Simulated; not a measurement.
LaN (rocksalt), relaxed with r2SCAN in a PAW code. The symmetry is Fm-3m (No. 225, cubic); a = 5.306 Å in the conventional setting, 18.67 Å³ an atom. Around La lie 6 N at 2.65 Å; around N lie 6 La at 2.65 Å.

The axes x, y and z are those of this cell:
```yaml
crystal:
  lattice:
    - [0.00000, 2.65276, 2.65276]
    - [2.65276, 0.00000, 2.65276]
    - [2.65276, 2.65276, 0.00000]
  atoms:
    - { symbol: La, position: [0.00000, 0.00000, 0.00000] }
    - { symbol: N, position: [0.50000, 0.50000, 0.50000] }
```

Unstrained: The HSE06 gap is direct at X: 0.787 eV. Meshes: HSE06 6×6×6. Strains are changes of length per length. After each strain the atoms were relaxed again with r2SCAN within the symmetry that the strain leaves, so tilts or polar shifts that break it weren't tested; points keep the names that they have in the unstrained zone. Calculated for a static, non-magnetic cell.

Question: Apply isotropic +4.76 % on every length. How far does the gap move, against the unstrained cell?

Answer: HSE06: the gap goes from 0.787 to 1.137 eV (+0.350 eV).

Question: Apply epitaxial -1.62 % in the plane normal to [111], free normal strain +1.14 %. How far does the gap move, against the unstrained cell?

Answer: HSE06: the gap goes from 0.787 to 0.651 eV (-0.136 eV).

Question: Apply uniaxial -1.81 % along z, other directions held. How far does the gap move, against the unstrained cell?

Answer: HSE06: the gap goes from 0.787 to 0.533 eV (-0.254 eV).

Spin-orbit coupling is left out.

The meshes of the hybrids are coarse, so their gaps aren't converged to the digits shown.

Run times: 4 timed runs behind this (HSE06 single point; inputs of 2 atoms) took 56 to 73 s of wall time each, on 2 to 4 threads (processor not recorded). The program was a development build.
